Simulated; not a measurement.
Theory: DFT PBE, scalar-relativistic, plane waves, PAW. All cells share a 420 eV cutoff and Γ-centred k meshes spaced at most about 0.3 Å⁻¹ (about 0.25 or finer for metals, 2π included). No spin polarisation in the final relaxations.

These are static total energies at zero pressure. All come from trial cells, and lower structures may exist.

**Question.** These unrelaxed guesses for BeZn₅Te₆ are each relaxed within their symmetry. Order them by the energy at which they end, lowest first.
A.

```
Be Zn Te
1.0
     4.07902    0.00000    0.00000
     0.00000    4.07902    0.00000
     0.00000    0.00000   17.30580
Be Zn Te
1 5 6
Direct
  0.00000 0.00000 0.00000
  0.50000 0.50000 0.16667
  0.00000 0.00000 0.33333
  0.50000 0.50000 0.50000
  0.00000 0.00000 0.66667
  0.50000 0.50000 0.83333
  0.50000 0.00000 0.08333
  0.00000 0.50000 0.25000
  0.50000 0.00000 0.41667
  0.00000 0.50000 0.58333
  0.50000 0.00000 0.75000
  0.00000 0.50000 0.91667
```

B.

```
Be Zn Te
1.0
     4.07902    0.00000    0.00000
     0.00000    4.07902    0.00000
     0.00000    0.00000   17.30580
Be Zn Te
1 5 6
Cartesian
  2.0395 2.0395 0.0000
  0.0000 0.0000 14.4215
  0.0000 0.0000 2.8843
  2.0395 2.0395 5.7686
  0.0000 0.0000 8.6529
  2.0395 2.0395 11.5372
  0.0000 0.0000 0.0000
  2.0395 2.0395 2.8843
  0.0000 0.0000 5.7686
  2.0395 2.0395 8.6529
  0.0000 0.0000 11.5372
  2.0395 2.0395 14.4215
```

**Answer.** A (ends in P-4m2, 0 meV/atom), B (ends in P4/mmm, 0.32 eV/atom).

Spin–orbit coupling, which can matter for Te, is left out. With atoms moved at random, P-4m2 came back. Other cells relaxed within their symmetry can be saddle points. Some types were kept out of the candidates beforehand, so the set may lack a known form.

Of two of the runs behind this (PBE cell relaxation; inputs of 12 atoms), the shorter needed 2.2 min of wall time and the longer 5.5 min, on one thread of AMD EPYC 9R45 (Zen 5). Launch command: `dft run input.yaml --threads 1 --pin off --max-ram 2560MiB --backend cpu --events-out ev --progress --plain --runs-dir out`. The hosts were shared, and the program was a development build.
